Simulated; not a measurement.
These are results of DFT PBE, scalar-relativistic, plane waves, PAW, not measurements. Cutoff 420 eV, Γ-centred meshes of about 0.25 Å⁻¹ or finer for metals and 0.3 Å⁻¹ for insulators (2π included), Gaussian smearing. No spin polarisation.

These are static total energies at zero pressure.

Two relaxed structures of Si2Sb2Te:

A.

```cif
data_structure
_symmetry_space_group_name_H-M 'R-3m:H'
_symmetry_Int_Tables_number 166
_cell_length_a 4.0134
_cell_length_b 4.0134
_cell_length_c 25.9314
_cell_angle_alpha 90.000
_cell_angle_beta 90.000
_cell_angle_gamma 120.000
_cell_volume 361.73
loop_
_atom_site_label
_atom_site_type_symbol
_atom_site_symmetry_multiplicity
_atom_site_Wyckoff_symbol
_atom_site_fract_x
_atom_site_fract_y
_atom_site_fract_z
_atom_site_occupancy
Si1 Si 6 c 0.00000 0.00000 0.81141 1
Sb1 Sb 6 c 0.66667 0.33333 0.74781 1
Te1 Te 3 a 0.00000 0.00000 0.00000 1
```

B.

```cif
data_structure
_symmetry_space_group_name_H-M 'C2/m'
_symmetry_Int_Tables_number 12
_cell_length_a 15.5453
_cell_length_b 3.8646
_cell_length_c 4.4497
_cell_angle_alpha 90.000
_cell_angle_beta 104.660
_cell_angle_gamma 90.000
_cell_volume 258.62
loop_
_atom_site_label
_atom_site_type_symbol
_atom_site_symmetry_multiplicity
_atom_site_Wyckoff_symbol
_atom_site_fract_x
_atom_site_fract_y
_atom_site_fract_z
_atom_site_occupancy
Si1 Si 4 i 0.24132 0.00000 0.82904 1
Sb1 Sb 4 i 0.12409 0.50000 0.43676 1
Te1 Te 2 a 0.00000 0.00000 0.00000 1
```

Question: Which is lower in energy, and by how much?

Answer: They are level within the accuracy (2 meV/atom apart, with B the lower in these runs). A has space group R-3m (No. 166), 24.1 Å³/atom and no gap on its mesh; B has space group C2/m (No. 12), 25.9 Å³/atom and no gap. Counting all near atoms (for each partner element, those within 1.25 times its shortest distance or 1.15 times the sum of covalent radii, where it is the nearest in units of that sum or under 1.3), A has Si 6, Sb 6, Te 6 and B has Si 5, Sb 5, Te 4. B holds Si–Si chains (shortest 2.43 Å); in A the shortest Si–Si distance is 2.58 Å, near bonding range too. Even the lower one lies +0.22 eV/atom against the reference forms of the elements (uncorrected), so neither is stable at this level. In A, Si is surrounded by 3 Si at 2.58 Å and 3 Sb at 2.84 Å; Sb is surrounded by 3 Si at 2.84 Å and 3 Te at 3.13 Å; around Te lie 6 Sb at 3.13 Å. In B, Si is surrounded by 2 Si at 2.43 Å, 1 Sb at 2.65 Å, 2 Sb at 2.91 Å and 1 Sb at 3.40 Å; Sb is surrounded by 1 Si at 2.65 Å, 2 Si at 2.91 Å, 2 Te at 3.06 Å and 1 Si at 3.40 Å; Te is surrounded by 4 Sb at 3.06 Å. Both come from trial cells of a structure search, whose lowest cell (Cmc2_1, 30.6 Å³/atom) lies 87 meV/atom below the lower of the two.

For metals, differences of a few meV/atom aren't resolved. Spin–orbit coupling, which can matter for Sb and Te, is left out. Cells relaxed within their symmetry can be saddle points. Some types were kept out of the candidates beforehand, so the set may lack a known form.

Run times: 3 of the runs behind this (PBE cell relaxation; inputs of 5 to 10 atoms) needed 99 s to 4.4 min of wall time each, on one thread of Intel Xeon 6975P-C (Granite Rapids). Launch command: `dft run input.yaml --threads 1 --pin off --max-ram 2560MiB --backend cpu --events-out ev --progress --plain --runs-dir out`. The hosts were shared, so the times are rough. The program was a development build.
